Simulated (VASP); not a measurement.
# C: convergence, charges projected on sites

C, P6_3/mmc (no. 194), 4 atoms in the cell. PBE, site projections; PAW potentials C (PBE set). VASP 6.6.1.

Wanted: projected electrons within 0.01 e.

Projected electrons: the deviation is the largest of any single atom's charge.

POSCAR:
```
C
1.0
    2.4610000000      0.0000000000      0.0000000000
   -1.2305000000      2.1312885187      0.0000000000
    0.0000000000      0.0000000000      6.7080000000
C
4
Direct
    0.0000000000      0.0000000000      0.2500000000
    0.0000000000      0.0000000000      0.7500000000
    0.3333333333      0.6666666667      0.2500000000
    0.6666666667      0.3333333333      0.7500000000
```

The series start from Cutoff ENCUT (eV): 500; k mesh: 10 × 10 × 3; PREC: Accurate. Each series keeps the choices made before it, and each single choice may use up half of a tolerance. Times cover all steps of a run.

## Cutoff ENCUT (eV)

| Cutoff ENCUT (eV) | Projected electrons, largest deviation (e) | Time (s) |
|---|---|---|
| 300 | 0.005 | 3.6 |
| 400 | 0.007 | 4.4 |
| 500 | 0.000 | 5.5 |
| 700 (reference) | 0.000 | 9.4 |

Chosen: 500, the loosest value from which every tighter one stays within half of the tolerance.

## k mesh

| k mesh | Projected electrons, largest deviation (e) | Time (s) |
|---|---|---|
| 5 × 5 × 2 | 0.001 | 3.8 |
| 7 × 7 × 3 | 0.002 | 4.2 |
| 10 × 10 × 3 | 0.002 | 5.5 |
| 13 × 13 × 4 | 0.001 | 9.0 |
| 18 × 18 × 6 (reference) | 0.000 | 16 |

Chosen: 5 × 5 × 2.

## PREC

| PREC | Projected electrons, largest deviation (e) | Time (s) |
|---|---|---|
| Accurate | 0.000 | 3.8 |
| Normal | 0.000 | 2.9 |
| Single | 0.001 | 3.1 |

Chosen: Accurate; no other choice that stays within half of the tolerance saves 30 % of the time.

## All choices together

| Input | Projected electrons, largest deviation (e) | Time (s) |
|---|---|---|
| program defaults, k points 0.5 per Å apart (naive) | 0.008 | 2.5 |
| chosen settings | 0.001 | 3.8 |
| reference settings throughout | 0.000 | 33 |

The tolerance is met.

## The input

INCAR.step1:
```
SYSTEM = C
PREC = Accurate
ENCUT = 500
EDIFF = 1E-6
ISMEAR = 0
SIGMA = 0.05
LASPH = .True.
LREAL = .False.
ALGO = Normal
NELM = 120
LWAVE = .True.
LCHARG = .False.
NBANDS = 16
KPAR = 4
GGA = PE
```

INCAR.step2, as INCAR.step1 but for:
```
- ALGO = Normal
- NELM = 120
- LWAVE = .True.
+ ALGO = None
+ NELM = 1
+ ISTART = 1
+ LWAVE = .False.
+ LORBIT = 11
```

INCAR.step3, as INCAR.step2 but for:
```
- LORBIT = 11
+ LORBIT = 1
+ RWIGS = 0.760
```

KPOINTS:
```
Automatic mesh
0
Gamma
  5 5 2
  0 0 0
```

Commands (each step's output is kept before the next begins):
```
cat potpaw_PBE.64/C/POTCAR > POTCAR
cp INCAR.step1 INCAR
mpirun -np 4 vasp_std > vasp.out
cp INCAR.step2 INCAR
mpirun -np 4 vasp_std > vasp.out
cp INCAR.step3 INCAR
mpirun -np 4 vasp_std > vasp.out
```

The naive input happens to agree within the tolerance here, in 2.5 s.

Limits: no moments are computed without spin; projected charges hang on the spheres or projectors and don't add up to the electrons in the cell.

The chosen input took VASP 6.6.1 3.8 s on 4 cores (AMD EPYC 7R13 (Zen 3)), a shared host.
